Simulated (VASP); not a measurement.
## TePt: elastic constants with PBE

Crystal: TePt.

```
Pt Te
1.0
     0.00000    3.24504    3.24504
     3.24504    0.00000    3.24504
     3.24504    3.24504    0.00000
Pt Te
1 1
Cartesian
  0.0000 0.0000 0.0000
  1.6225 1.6225 1.6225
```

Measurements of this composition are mostly on another form, of space group No. 166.

- Program: VASP 6.6.1
- Task: elastic constants
- Functional: PBE
- Potentials or basis: VASP PAW PBE potentials, release 64 (Pt, Te)
- Cutoff: 600 eV
- k mesh: 5 × 5 × 5
- Occupations: gaussian, width 0.02 eV
- Spin: no spin polarisation
- Ions in elastic constants: relaxed
- Further INCAR settings: ALGO = Normal; EDIFF = 1e-08; IBRION = 6; POTIM = 0.015; NSW = 1; ISIF = 3

The relaxed volume is 27.50 Å³/atom, the relaxed cell is a = 4.269 Å, b = 4.269 Å, c = 4.269 Å, α = 60.00°, β = 60.00°, γ = 60.00° and the space group after relaxing (to 0.05 Å) is F-43m (No. 216). The elastic constants C11, C12, C44 are 27, 114, -353 GPa. The voigt bulk modulus is 85 GPa. The highest phonon frequency at Γ, LO-TO splitting left out is 71 cm⁻¹.

The path:
```csv
step,energy change (eV),largest force (eV/Å),pressure (GPa),volume (Å³)
1,0.0000,0.0000,-10.19,68.34
2,-0.3250,0.0000,12.65,49.02
3,-0.5353,0.0000,-0.18,55.12
4,-0.5353,0.0000,0.19,54.88
5,-0.5353,0.0000,-0.18,55.13
6,-0.5353,0.0000,0.01,55.00
```

Final structure:
```xyz
2
Lattice="0.0000 3.0184 3.0184 3.0184 0.0000 3.0184 3.0184 3.0184 0.0000" Properties=species:S:1:pos:R:3 pbc="T T T"
Pt    0.0000    0.0000    0.0000
Te    1.5092    1.5092    1.5092
```

Phonon frequencies in cm⁻¹ (negative: imaginary):
```csv
q point,frequencies
"(0.000, 0.000, 0.000)",0 0 0 71 71 71
```

Elastic tensor in Voigt notation (GPa, in the Cartesian axes of the cell as first typed):
```
  27  114  114    0    0    0
 114   27  114    0    0    0
 114  114   27    0    0    0
   0    0    0 -353    0    0
   0    0    0    0 -353    0
   0    0    0    0    0 -353
```

Clamped-ion elastic tensor (GPa):
```
 27 114 114   0   0   0
114  27 114   0   0   0
114 114  27   0   0   0
  0   0   0 -36   0   0
  0   0   0   0 -36   0
  0   0   0   0   0 -36
```

It took 4.1 min on 1 thread of Intel(R) Xeon(R) 6975P-C (Granite Rapids), on a shared host, peak memory 0.24 GiB.

Caveat: the volume moved by over 15 % at a fixed basis, so the end points are rough; the elastic tensor has a negative eigenvalue, so either the cell is unstable as it stands or the mesh is too thin. Spin-orbit coupling is left out, which matters for the levels of Pt, Te.
